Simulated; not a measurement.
## zincblende-structured TiSe

Method: PBE, scalar-relativistic; collinear spin; PAW, 420 eV, 10×10×10 k-mesh, Gaussian smearing of 0.05 eV. The datasets are the program's generated set soft_2.

```xyz
2
Lattice="0.0000 2.9075 2.9075 2.9075 0.0000 2.9075 2.9075 2.9075 0.0000" Properties=species:S:1:pos:R:3 pbc="T T T"
Ti    0.0000    0.0000    0.0000
Se    1.4537    1.4537    1.4537
```

This is a trial structure; measured cells of the compound in the Crystallography Open Database are in space groups Pnma, P63/mmc.

The geometry is fixed. Moments are started on Ti in several ways. q is the propagation vector of an order in a doubled cell, in units of this cell's reciprocal vectors; doubled cells take an equivalent mesh or are counted from a ferromagnetic run in the same cell, unless said otherwise. Energies count from the first row, the state in which the cell was relaxed.

The starts:
- ferromagnetic
- no spin polarisation
- antiparallel, q = (0, 0, 1/2)
- antiparallel, q = (0, 1/2, 1/2)
- small parallel moments

Which start ends lowest, and how far above it lies the solution without spin polarisation?

Lowest, alike within 0.5 meV/atom: ferromagnetic; small parallel moments (which grew into the full parallel moments). Without spin polarisation the energy is 34 meV/atom higher.

```json
{"start": "ferromagnetic", "largest typed moment (μB)": "1.10", "ΔE (meV/atom)": "0.0", "gap on the mesh (eV)": "metal", "P (GPa)": "0.1", "final spin moments (μB)": "Ti 1.04"}
{"start": "no spin polarisation", "largest typed moment (μB)": "0.00", "ΔE (meV/atom)": "34.4", "gap on the mesh (eV)": "metal", "P (GPa)": "-2.2", "final spin moments (μB)": "none"}
{"start": "antiparallel, q = (0, 0, 1/2)", "largest typed moment (μB)": "2.00", "ΔE (meV/atom)": "1.8", "gap on the mesh (eV)": "metal", "P (GPa)": "-0.7", "final spin moments (μB)": "Ti 0.81, -0.81"}
{"start": "antiparallel, q = (0, 1/2, 1/2)", "largest typed moment (μB)": "2.00", "ΔE (meV/atom)": "21.5", "gap on the mesh (eV)": "metal", "P (GPa)": "-0.5", "final spin moments (μB)": "Ti 0.79, -0.79"}
{"start": "small parallel moments", "largest typed moment (μB)": "0.50", "ΔE (meV/atom)": "0.0", "gap on the mesh (eV)": "metal", "P (GPa)": "0.1", "final spin moments (μB)": "Ti 1.04"}
```

The next distinct energy lies only 1.8 meV/atom above the lowest at one geometry; relaxing each state, or a finer mesh, could change the order.

The program noted a lower state or an instability beside: antiparallel, q = (0, 1/2, 1/2). The lower rows of the table may be what it saw.

Without spin polarisation the pressure is 2.3 GPa lower than in the lowest state, so the magnetic solution wants the larger cell.

Only orders that fit these small cells were tried, so the real crystal's order may be another.

Site moments are of spin, integrated over atomic spheres.

The open shells may stand above their lowest state.

Run times: 6 of the runs behind this (inputs of 2 to 4 atoms) took 1.7 s to 5.5 min of wall time each (median 17 s), on 2 threads of Arm Neoverse V2. Launch command: `dft run input.yaml --threads 2 --pin off --max-ram 2662MiB --backend cpu --events-out ev --progress --plain --runs-dir out`. The hosts were shared, and the program was a development build.
